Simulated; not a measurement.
Level of theory: DFT PBE, scalar-relativistic, plane waves, PAW, and for the lanthanide a 4f-in-core norm-conserving potential. All cells share a 690 eV cutoff and Γ-centred k meshes spaced at most about 0.3 Å⁻¹ (about 0.25 or finer for metals, 2π included). No spin polarisation.

All energies are static (0 K, no zero-point motion).

Compare these two cells of HoAl3Br, each relaxed at this level.

A.

```
CELL_PARAMETERS angstrom
2.96072 1.70937 5.04852
-2.96072 1.70937 5.04852
0.00000 -3.41874 5.04852
ATOMIC_POSITIONS crystal
Ho 0.50000 0.50000 0.50000
Al 0.00000 0.00000 0.50000
Al 0.50000 0.00000 0.00000
Al 0.00000 0.50000 0.00000
Br 0.00000 0.00000 0.00000
```

B.

```
CELL_PARAMETERS angstrom
5.07728 0.00000 0.00000
0.00000 5.07728 0.00000
0.00000 0.00000 5.07728
ATOMIC_POSITIONS crystal
Ho 0.00000 0.00000 0.00000
Al 0.50000 0.50000 0.00000
Al 0.00000 0.50000 0.50000
Al 0.50000 0.00000 0.50000
Br 0.50000 0.50000 0.50000
```

Question: Which form is favoured at zero pressure, and by what margin per atom?

Answer: A is lower, by 0.38 eV/atom. A has space group R-3m (No. 166), 30.7 Å³/atom and no gap on its mesh; B has the antiperovskite type, space group Pm-3m (No. 221), 26.2 Å³/atom and no gap. Counting Al or Ho atoms around Br (for each partner element, those within 1.25 times its shortest distance or 1.15 times the sum of covalent radii, where it is the nearest in units of that sum or under 1.3; the shortest distance is added where it exceeds 1.18 times the sum of covalent radii), A has Br 6 from 3.0 Å and B has Br 6. The lower one is the more open, so pressure narrows the difference. Even the lower one lies +0.15 eV/atom against the reference forms of the elements (uncorrected), so neither is stable at this level. In A, Ho has 6 Al at 2.96 Å; Al has 2 Ho at 2.96 Å, 4 Al at 2.96 Å and 2 Br at 3.05 Å; Br has 6 Al at 3.05 Å. In B, around Ho lie 12 Al at 3.59 Å; Al is surrounded by 2 Br at 2.54 Å, 4 Ho at 3.59 Å and 8 Al at 3.59 Å; Br is surrounded by 6 Al at 2.54 Å. Both come from invented guesses. The lowest form computed isn't among them: it has space group P4mm (No. 99), 23.3 Å³/atom and lies 0.43 eV/atom below the best shown.

Cells relaxed within their symmetry can be saddle points. Some candidate types were left out of the draw beforehand, so a known form may be missing.

The lanthanide is trivalent by construction, without f bands, f moments or other valences.
